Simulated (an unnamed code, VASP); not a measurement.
# Cross-check of Si14C13 (Si_C) between VASP and the unnamed code

Wanted: the spread between two codes on one cell, functional and k mesh. The cell is taken from a series of runs on this material, whose earlier steps may have relaxed, scaled, displaced or heated it; both programs get it as it stands.

Main program and level: unnamed code; plane waves, with VASP 6.6.1 beside it; PBEsol.

### Step 1. Set-up

The cell holds 54 atoms: 28 Si and 26 C. Cell: a = 9.242 Å, b = 9.242 Å, c = 9.242 Å, α = 60.0°, β = 60.0°, γ = 60.0°. It derives from SiC (SiC (F-43m)). Nearest the centre at fractional (0.417, 0.417, 0.417): Si15 at 0.04 Å, Si14 at 2.16 Å, Si24 at 2.18 Å, Si18 at 2.18 Å, Si16 at 2.19 Å, C40 at 3.10 Å, C49 at 3.10 Å, C34 at 3.11 Å. The cell carries charge +2.

Coordinates:

```cif
data_structure
_symmetry_space_group_name_H-M 'P 1'
_symmetry_Int_Tables_number 1
_cell_length_a 9.2417
_cell_length_b 9.2417
_cell_length_c 9.2417
_cell_angle_alpha 60.000
_cell_angle_beta 60.000
_cell_angle_gamma 60.000
_cell_volume 558.13
loop_
_atom_site_label
_atom_site_type_symbol
_atom_site_fract_x
_atom_site_fract_y
_atom_site_fract_z
_atom_site_occupancy
Si1 Si 0.99880 0.99988 0.99999 1
Si2 Si 0.99999 0.00109 0.33334 1
Si3 Si 0.99923 0.00032 0.66762 1
Si4 Si 0.00049 0.33230 0.00225 1
Si5 Si 0.99970 0.33371 0.33390 1
Si6 Si 0.99843 0.33216 0.66682 1
Si7 Si 0.99894 0.66791 0.00035 1
Si8 Si 0.99812 0.66731 0.33255 1
Si9 Si 0.99745 0.66958 0.66870 1
Si10 Si 0.33115 0.00163 0.00227 1
Si11 Si 0.33262 0.00074 0.33391 1
Si12 Si 0.33106 0.99953 0.66682 1
Si13 Si 0.33257 0.33369 0.00102 1
Si14 Si 0.32034 0.32139 0.32173 1
Si15 Si 0.41606 0.41701 0.41276 1
Si16 Si 0.32093 0.32219 0.70722 1
Si17 Si 0.33086 0.66730 0.99960 1
Si18 Si 0.31900 0.70600 0.32416 1
Si19 Si 0.33112 0.66928 0.66846 1
Si20 Si 0.66679 0.00003 0.00037 1
Si21 Si 0.66624 0.99919 0.33256 1
Si22 Si 0.66845 0.99859 0.66870 1
Si23 Si 0.66621 0.33196 0.99959 1
Si24 Si 0.70493 0.32016 0.32413 1
Si25 Si 0.66816 0.33223 0.66847 1
Si26 Si 0.66748 0.66860 0.99969 1
Si27 Si 0.66723 0.66832 0.33278 1
Si28 Si 0.66598 0.66709 0.66731 1
C29 C 0.08237 0.08349 0.08341 1
C30 C 0.08259 0.08368 0.41651 1
C31 C 0.08258 0.08367 0.75031 1
C32 C 0.08263 0.41691 0.08335 1
C33 C 0.07610 0.41763 0.41743 1
C34 C 0.07881 0.41889 0.75082 1
C35 C 0.08238 0.75031 0.08385 1
C36 C 0.07661 0.75349 0.41859 1
C37 C 0.08256 0.75064 0.75061 1
C38 C 0.41578 0.08374 0.08336 1
C39 C 0.41653 0.07713 0.41743 1
C40 C 0.41774 0.07997 0.75079 1
C41 C 0.41658 0.41770 0.07683 1
C42 C 0.41736 0.41849 0.75330 1
C43 C 0.41707 0.75224 0.07924 1
C44 C 0.41671 0.75445 0.41819 1
C45 C 0.41619 0.75060 0.75067 1
C46 C 0.74922 0.08347 0.08386 1
C47 C 0.75239 0.07771 0.41858 1
C48 C 0.74954 0.08366 0.75062 1
C49 C 0.75112 0.41820 0.07924 1
C50 C 0.75341 0.41782 0.41819 1
C51 C 0.74950 0.41730 0.75067 1
C52 C 0.74928 0.75038 0.08410 1
C53 C 0.74913 0.75021 0.41768 1
C54 C 0.74899 0.75011 0.75110 1
```

### Step 2. The unnamed code: single point, PBEsol, pair 1

The unnamed code runs on its default PAW (the set named soft_2) files.

A single point takes one fixed geometry, so differences don't come from the geometry; what else differs is listed under the comparison.

input.yaml

```yaml
crystal:
  checkpoint: "../qp2.relax.run"
  host: checkpoint
total_charge: 2
basis:
  ecutwfc: 420
  xc_grid: 2
hamiltonian:
  xc: pbesol
kpoints:
  mp_grid: { grid: [2, 2, 2], shift: [0.5, 0.5, 0.5] }
scf:
  occupations: { method: fermi_dirac, width: 0.01 }
  max_iter: 100
output:
  forces: true
  eigenvalues: true
  charged_corrections:
    epsilon: 7.01
    static_epsilon: 10.34
    defect_position: [0.416667, 0.416667, 0.416667]
  eigenstates: { localisation: true }
  populations: true
checkpoint:
  write: "../qp2.pbesol.run"
  compress: false
  write_wavefunctions: false
  write_every: 100000
```

Command:

```
dft run input.yaml --threads 4 --pin off --max-ram 7536MiB --backend cpu --events-out ev --progress --plain --runs-dir out
```

Numbers of over 12 decimals in the logs are rounded to 6 here.

Log:

```text
crystal.checkpoint: the structure is that of <dir>, a `relax` run, at its step 11: its result, under r2scan at a charge of 2 e; 54 atoms read, 0 with a starting moment; this deck's functional is pbesol; no density is read with it (checkpoint.read); crystal.structure_sha256 for this input is
Engine: dft, aarch64-unknown-linux-gnu
Pseudopotentials: kind: paw
Pseudopotential: Si, paw, valence charge 4, recommended cutoff 420 eV (normal), Si.paw
Pseudopotential: C, paw, valence charge 4, recommended cutoff 420 eV (normal), C.paw
Functional definition: PBEsol
  exchange = pbesol_x
  correlation = pbesol_c
Crystal: 54 atoms, lattice volume = 558.130 Å³
Basis set: ecut = 420 eV, 10969 PW (Γ), exchange–correlation on 128×128×128 points (8 copies of the dense FFT grid, shifted against one another)
Bands: 161, of which v1, the nominal top of the filled ones, is band 107 counted from 1 (106 counted from 0)
Symmetry: 1 space group operations
Space group: P1 (ITA 1), of the structure as read, at distance tolerance 8.2e-5 Å
k-points: 4 of 8 (time reversal used)
Non-local potential: Si, projectors of the file, l = 0: 2, l = 1: 2, l = 2: 2
Non-local potential: C, projectors of the file, l = 0: 2, l = 1: 2, l = 2: 1
PAW form: soft (Blöchl's): semilocal exchange-correlation on the pseudo side does not see the compensation charge
PAW frozen core: Si, regenerated for the run's functional, and the local potential with it (the file was generated under x = pbe(κ = 0.804, μ = 0.219515), c = pbe(β = 0.066725))
PAW frozen core: C, regenerated for the run's functional, and the local potential with it (the file was generated under x = pbe(κ = 0.804, μ = 0.219515), c = pbe(β = 0.066725))
PAW one-centre angular grid: Si, 110 points (default); XC on 64 Gauss nodes
PAW one-centre angular grid: C, 110 points (default); XC on 64 Gauss nodes
Initial density: superposition of atomic densities (neutral atoms scaled as one to the charged cell's electrons: chi_scale 0, normalization atom), corrected by the library's trained network
Initial wavefunctions: pseudopotential atomic-orbital guess
Functional: x = pbesol(κ = 0.804, μ = 0.123457), c = pbesol(β = 0.046)
SCF iter   1: F=—  HF=-23846.188646 eV  |F-HF|=—  |Δ(HF+E_count)|=         —  Δρ=1.05e-2  dr2=2.72e0  ethr=1.77e-3  ⟨swp⟩=6.0  Hψ=2971  notcnv=0  defer=87
preconditioner: auto → Resta (q_TF=auto, 2.325 Å⁻¹)  ε∞=4.8  [insulator: Δε(μ)=0.138 eV  Ē_g=11.730 eV  σ=0.010 eV  W_gap=1.00  n_scr=112 (ndim 8)  ℏωp=23.0 eV  f_vac=0.000  D(μ)=0.14/eV (n_scr^D=0)  ε∞_Penn≈4.8]
SCF iter   2: F=—  HF=-23845.613715 eV  |F-HF|=—  |Δ(HF+E_count)|=   5.75e-1  Δρ=4.26e-3  dr2=2.87e-1  ethr=1.27e-3  ⟨swp⟩=2.2  Hψ=785  notcnv=0  defer=187
SCF iter   3: F=—  HF=-23845.545953 eV  |F-HF|=—  |Δ(HF+E_count)|=   6.78e-2  Δρ=1.81e-3  dr2=3.45e-2  ethr=1.34e-4  ⟨swp⟩=3.0  Hψ=822  notcnv=0  defer=191
SCF iter   4: F=—  HF=-23845.541166 eV  |F-HF|=—  |Δ(HF+E_count)|=   4.79e-3  Δρ=1.06e-3  dr2=1.04e-2  ethr=1.61e-5  ⟨swp⟩=2.5  Hψ=804  notcnv=0  defer=191
SCF iter   5: F=—  HF=-23845.539480 eV  |F-HF|=—  |Δ(HF+E_count)|=   1.69e-3  Δρ=3.50e-4  dr2=1.08e-3  ethr=4.85e-6  ⟨swp⟩=1.5  Hψ=540  notcnv=0  defer=191
SCF iter   6: F=—  HF=-23845.539314 eV  |F-HF|=—  |Δ(HF+E_count)|=   1.67e-4  Δρ=4.42e-5  dr2=1.60e-5  ethr=5.05e-7  ⟨swp⟩=2.0  Hψ=777  notcnv=0  defer=191
SCF iter   7: F=—  HF=-23845.539687 eV  |F-HF|=—  |Δ(HF+E_count)|=   3.74e-4  Δρ=1.47e-5  dr2=2.28e-6  ethr=7.48e-9  ⟨swp⟩=2.8  Hψ=978  notcnv=0  defer=191
SCF iter   8: F=-23845.539687 eV  HF=-23845.539687 eV  |F-HF|=2.58e-8  |Δ(HF+E_count)|=   2.37e-7  Δρ=1.86e-6  dr2=3.82e-8  ethr=4.67e-11  ⟨swp⟩=14.2  Hψ=4240  notcnv=0
SCF 1 converged in 8 iterations: F = -23845.539687 eV  dr2 = 3.82e-8
  greatest PAW one-centre occupation: 0.700 electrons in one spin orbital (limit 2), on the Si atom at site 27 (counted from 0), in its partial waves of l = 0
SCF converged after 8 iterations
Free energy (F): -23845.539687 eV
Harris-Foulkes:  -23845.539687 eV  (|F-HF|=2.58e-8)
Internal energy: -23845.534262 eV  (E = F + TS)
E sigma→0 (E₀):  -23845.536974 eV
Entropy (-TS):   -0.005425 eV (-0.100 meV/atom)
Fermi energy:    9.845399 eV
--- Per-component energies (eV) ---
  E_band       = 775.846857
  E_kinetic    = 3587.507025
  E_local      = -2752.923756  (includes V_loc(G=0)·N_el)
  E_nonlocal   = 1406.547232
  E_hartree    = 848.394504
  E_xc         = -2817.438155
  E_vxc        = -2915.643754  (∫ρ·V_xc dr)
  E_paw        = -16450.656398  (= ΣΔE_a)
  E_vpaw       = -246.429670  (= ΣTr[D̂ρ^β])
  E_aug_tail   = 0.000386  (compensation charges beyond the density's cutoff)
  E_ewald      = -7668.397411
  E_core_change = 1.432312  (= ΣΔE_core)
  E_smearing   = -0.005425  (= −TS)
  E_closure    = 0.000000  (closes the sum)
  E_deformation_potential = 36.644576  (in the stress; not in F)
[...]
atom  40  C      0.01987733    -0.04909509    -0.06247432
  atom  41  Si     0.01775503    -0.01212976     0.02459499
  atom  42  C      0.00271458     0.00575281     0.00449335
  atom  43  Si     0.00665334    -0.00475352    -0.01736676
  atom  44  C      0.04576083    -0.05556463    -0.06892460
  atom  45  Si    -0.15237797     0.12930618     0.20573079
  atom  46  C      0.07781547    -0.01873001    -0.01920014
  atom  47  Si     0.00448134    -0.01315595    -0.01541920
  atom  48  C      0.00954486    -0.00949647     0.03094744
  atom  49  Si     0.00843162     0.00836579     0.01655037
  atom  50  C      0.00381336     0.00319644     0.01268162
  atom  51  Si    -0.00922562    -0.00926085    -0.01631488
  atom  52  C      0.01118696     0.01099633     0.00396492
  atom  53  Si    -0.00540932    -0.00478157    -0.02827653
  atom  54  C     -0.01373164    -0.01542431    -0.01425727
  max |Σ_I F_I| component: 3.19e-5 eV/Å
--- Charged-cell corrections in eV (Makov–Payne, q = +2.000 e, ε = 7.010 of the electrons, 10.340 with the ions) ---
  F (periodic)     = -23845.539687  (uncorrected; the corrections below are reported, never added to it)
  E_corr1          = +1.441202  (monopole, q²α_M/2εL)
  F Makov-Payne    = n/a  (the rows are of the electrons' constant alone; dft place-levels tells what screens the charge)
  no potential alignment in this run, which stands beside a crystal: run the host's input off dft write-host-input, and read the two finished runs by dft place-levels (neither reads a slab, a wire or a sheet, whose cell leaves a vacuum)
--- Band table (eV) ---
  k-point 0: bands = [... 103 lower, 9.2508, 9.2573, 9.4607, 9.9790, 10.0447, 11.7591, 11.8395, 11.8587, ... 50 higher]
  k-point 1: bands = [... 103 lower, 8.8761, 9.0908, 9.1193, 9.6262, 9.8304, 11.2614, 12.4474, 12.5007, ... 50 higher]
  k-point 2: bands = [... 103 lower, 8.8732, 9.0910, 9.1098, 9.6225, 9.8679, 11.2630, 12.4557, 12.4919, ... 50 higher]
  k-point 3: bands = [... 103 lower, 8.8730, 9.0906, 9.1097, 9.6224, 9.8689, 11.2630, 12.4556, 12.4919, ... 50 higher]
--- Löwdin populations: 54 sites ---
  site symbol       q [e]
     0     Si      2.9324
     1      C      4.9419
     2     Si      2.9338
     3      C      4.9406
     4     Si      2.9342
     5      C      4.9445
     6     Si      2.9437
     7      C      4.9401
     8     Si      2.9275
     9      C      4.9375
    10     Si      2.9225
    11      C      4.8921
    12     Si      2.9335
    13      C      4.9438
    14     Si      2.9217
    15      C      4.9140
    16     Si      2.9229
    17      C      4.9449
    18     Si      2.9438
    19      C      4.9401
    20     Si      2.9275
    21      C      4.9374
    22     Si      2.9226
    23      C      4.8916
[...]
46     Si      2.9216
    47      C      4.9363
    48     Si      2.9236
    49      C      4.9450
    50     Si      2.9210
    51      C      4.9361
    52     Si      2.9304
    53      C      4.9388
  spilling = 0.009698 (of n_electrons = 214.000000)
```

It took 26 s on 4 threads of Arm Neoverse V1, shared host; peak memory 1.9 GiB.

### Step 3. VASP: single point, PBEsol, pair 1

The same cell, functional, mesh and smearing now go to VASP, with its own data sets.

Lines of VASP's logs that name or quote its potential files are left out.

INCAR

```
SYSTEM = Si14C13
PREC = Accurate
ENCUT = 520
EDIFF = 1E-06
NELM = 120
ISMEAR = -1
SIGMA = 0.01
LREAL = Auto
ALGO = Normal
GGA = PS
NELECT = 214
NBANDS = 144
LORBIT = 11
LWAVE = .FALSE.
LCHARG = .FALSE.
ISIF = 2
ISYM = 0
LASPH = .TRUE.
GGA_COMPAT = .FALSE.
KPAR = 4
```

POSCAR

```
Si14C13
1.0
    0.0000000000      6.5348422423      6.5348422423
    6.5348422423      0.0000000000      6.5348422423
    6.5348422423      6.5348422423      0.0000000000
Si C
28 26
Direct
    0.9988026239      0.9998790761      0.9999921010
    0.9999925273      0.0010932425      0.3333367418
    0.9992282576      0.0003151771      0.6676217113
    0.0004940384      0.3322985172      0.0022530636
    0.9997021198      0.3337148753      0.3339017944
    0.9984335606      0.3321622083      0.6668209842
    0.9989386242      0.6679125532      0.0003507519
    0.9981241415      0.6673102093      0.3325484376
    0.9974541586      0.6695837302      0.6687017718
    0.3311478317      0.0016346807      0.0022720616
    0.3326244987      0.0007385420      0.3339145914
    0.3310636375      0.9995319306      0.6668211911
    0.3325686128      0.3336925536      0.0010188467
    0.3203378473      0.3213866426      0.3217306254
    0.4160566613      0.4170079548      0.4127616379
    0.3209307398      0.3221865149      0.7072216757
    0.3308618351      0.6672957093      0.9995963754
    0.3189999059      0.7059978161      0.3241593892
    0.3311174124      0.6692803632      0.6684633828
    0.6667918668      0.0000309651      0.0003659555
    0.6662422975      0.9991897731      0.3325553482
    0.6684478790      0.9985878340      0.6687022754
    0.6662066602      0.3319630656      0.9995914548
    0.7049323491      0.3201589906      0.3241266578
    0.6681625430      0.3322260374      0.6684684558
    0.6674817466      0.6685981461      0.9996942104
    0.6672255268      0.6683162567      0.3327767022
    0.6659819424      0.6670927567      0.6673093588
    0.0823667575      0.0834944845      0.0834100639
    0.0825883902      0.0836831561      0.4165095618
    0.0825773808      0.0836654075      0.7503084454
    0.0826262495      0.4169138841      0.0833540091
    0.0760973421      0.4176282072      0.4174274352
    0.0788084805      0.4188892836      0.7508172836
    0.0823840806      0.7503145802      0.0838524709
    0.0766099306      0.7534855530      0.4185852894
    0.0825633965      0.7506409823      0.7506123974
    0.4157832055      0.0837408694      0.0833578897
    0.4165323304      0.0771254903      0.4174294714
    0.4177430862      0.0799732534      0.7507890785
    0.4165845541      0.4177013204      0.0768326851
    0.4173599106      0.4184870649      0.7533040059
    0.4170681354      0.7522360409      0.0792425575
    0.4167063037      0.7544497042      0.4181863493
    0.4161877003      0.7505991349      0.7506687595
    0.7492204354      0.0834730471      0.0838576074
    0.7523867994      0.0777056171      0.4185820077
    0.7495391952      0.0836561075      0.7506219525
    0.7511186489      0.4181972676      0.0792422655
    0.7534057490      0.4178182820      0.4181915403
    0.7494981392      0.4173025043      0.7506696917
    0.7492775389      0.7503757554      0.0841039916
    0.7491333914      0.7502086067      0.4176825922
    0.7489852099      0.7501087042      0.7510998532
```

KPOINTS

```
Points of the shifted mesh
8
Reciprocal
 0.2500000000  0.2500000000  0.2500000000 1
 0.2500000000  0.2500000000  0.7500000000 1
 0.2500000000  0.7500000000  0.2500000000 1
 0.2500000000  0.7500000000  0.7500000000 1
 0.7500000000  0.2500000000  0.2500000000 1
 0.7500000000  0.2500000000  0.7500000000 1
 0.7500000000  0.7500000000  0.2500000000 1
 0.7500000000  0.7500000000  0.7500000000 1
```

PAW data sets: Si and C (PBE family, release 64).

Command:

```
mpirun -np 8 vasp_std
```

Log:

```text
[banner, memory and clock lines left out]
running    8 mpi-ranks, on    1 nodes
[...]
|                                                                             |
|           W    W    AA    RRRRR   N    N  II  N    N   GGGG   !!!           |
|           W    W   A  A   R    R  NN   N  II  NN   N  G    G  !!!           |
|           W    W  A    A  R    R  N N  N  II  N N  N  G       !!!           |
|           W WW W  AAAAAA  RRRRR   N  N N  II  N  N N  G  GGG   !            |
|           WW  WW  A    A  R   R   N   NN  II  N   NN  G    G                |
|           W    W  A    A  R    R  N    N  II  N    N   GGGG   !!!           |
|                                                                             |
|     For optimal performance we recommend to set                             |
|       NCORE = 2 up to number-of-cores-per-socket                            |
|     NCORE specifies how many cores store one orbital (NPAR=cpu/NCORE).      |
|     This setting can greatly improve the performance of VASP for DFT.       |
[...]
DAV:   5    -0.484433117260E+03   -0.39133E-01   -0.39084E-01  2752   0.147E+00BRMIX: very serious problems
 the old and the new charge density differ
 old charge density:   216.00000 new  214.00000
BRMIX: very serious problems
 the old and the new charge density differ
 old charge density:   216.00000 new  214.00000
BRMIX: very serious problems
 the old and the new charge density differ
 old charge density:   216.00000 new  214.00000
BRMIX: very serious problems
 the old and the new charge density differ
 old charge density:   216.00000 new  214.00000
    0.453E+01
DAV:   6    -0.440689964733E+03    0.43743E+02   -0.14138E+02  2672   0.222E+01    0.211E+01
DAV:   7    -0.439151117663E+03    0.15388E+01   -0.13328E+01  2856   0.726E+00    0.890E+00
DAV:   8    -0.438820465735E+03    0.33065E+00   -0.73939E-01  2696   0.197E+00    0.295E+00
DAV:   9    -0.438784560467E+03    0.35905E-01   -0.10039E-01  2712   0.890E-01    0.587E-01
[...]
DAV:  14    -0.438782668814E+03    0.55342E-05   -0.62936E-05  2688   0.234E-02    0.167E-02
DAV:  15    -0.438782669913E+03   -0.10997E-05   -0.13399E-05  2672   0.922E-03    0.793E-03
DAV:  16    -0.438782670135E+03   -0.22210E-06   -0.14097E-06  1472   0.359E-03
   1 F= -.43878267E+03 E0= -.43877994E+03  d E =-.546613E-02
```

From OUTCAR (step 3):

```text
  Total       -1.3828221     -1.4287079     -3.4378632      1.4821994      4.6343676      4.6011447
  in kB       -3.9695526     -4.1012733     -9.8687889      4.2548270     13.3034946     13.2081247
  external PRESSURE =      -5.9798716 kB  Pullay stress =       0.0000000 kB

 POSITION                                       TOTAL-FORCE (eV/Angst)
 -----------------------------------------------------------------------------------
     13.06884     13.06181     13.06107        -0.002282     -0.008756      0.000174
      2.18545      8.71310      6.54194        -0.013862     -0.016324      0.074419
      4.36486     10.89260      6.53186        -0.002583     -0.006611      0.003916
      2.18624      0.01795      2.17475        -0.047333      0.024951      0.058340
      4.36277      8.71489      8.71367        -0.069632     -0.012924     -0.000473
      6.52820     10.88218      8.69523        -0.002928      0.014351      0.005288
      4.36700      6.53020     10.89261        -0.011302      0.004798     -0.022059
      6.53392      8.69574     10.88335        -0.012562      0.011445     -0.007850
      8.74548     10.88807     10.89383        -0.013974      0.020156      0.023661
      0.02553      2.17885      2.17468         0.021592     -0.049991      0.060664
      2.18691      4.35573      2.17847        -0.011173     -0.075273      0.001026
     10.88935      6.52102      8.69523         0.013475     -0.004299      0.006249
      2.18729      2.17994      4.35391        -0.026134     -0.024968     -0.070007
      4.20267      4.19582      4.19357        -0.137558     -0.135435     -0.174777
[...]
-----------------------------------------------------------------------------------
    total drift:                               -0.001090     -0.003798     -0.007611

  FREE ENERGIE OF THE ION-ELECTRON SYSTEM (eV)
  ---------------------------------------------------
  free  energy   TOTEN  =      -438.7826701354 eV

  energy  without entropy=     -438.7772040015  energy(sigma->0) =     -438.77993707

[... 1 further part left out ...]
```

The run ends at a pressure of -0.60 GPa, with forces up to 0.28 eV/Å.

### Step 4. Differences

Known differences besides the potentials themselves: the cutoff is 420 eV in the unnamed code and 520 eV in VASP (PREC = Accurate, projectors in real space); the unnamed code makes its cores anew for this functional, VASP keeps those of its PBE data sets. Total energies have different zeros and are not compared.

Forces on 8 of the 54 atoms, those with the largest forces and the largest differences (eV/Å; atoms numbered as in POSCAR):

| atom | unnamed code x, y, z | VASP x, y, z |
| --- | --- | --- |
| Si14 | -0.134, -0.133, -0.174 | -0.138, -0.135, -0.175 |
| Si15 | 0.106, 0.096, -0.148 | 0.116, 0.107, -0.141 |
| Si18 | 0.120, -0.145, 0.207 | 0.112, -0.143, 0.205 |
| Si24 | -0.152, 0.129, 0.206 | -0.152, 0.122, 0.203 |
| C34 | 0.047, -0.045, -0.083 | 0.049, -0.047, -0.085 |
| C40 | -0.040, 0.047, -0.079 | -0.042, 0.047, -0.086 |
| C42 | 0.018, 0.019, 0.098 | 0.022, 0.021, 0.116 |
| C50 | 0.078, -0.019, -0.019 | 0.100, -0.018, -0.018 |

The forces differ by 3.9 meV/Å r.m.s., which is 7.5 % of the r.m.s. force of 0.052 eV/Å (both taken over all components). The cell carries a charge of +2 e against a uniform background, so its pressure also hangs on how the neutralising background is counted, and in a defect's cell a gap may be the spacing between its levels.

(Continued in part 2 of 2.)

[Lines on the potential files, build, host, timing and source positions are cut from VASP's logs without a mark.]

[Logs are printed without paths, hosts, clocks, repeated set-up lines and the standing remarks that a program may print on its own settings, such as how far it seeks lower states.]

[Hosts, paths, dates, database ids (printed as entryN), source tags and the programs' standing remarks are cut or masked in the printed files.]

[VASP runs that did not converge can be left out without a line of their own.]
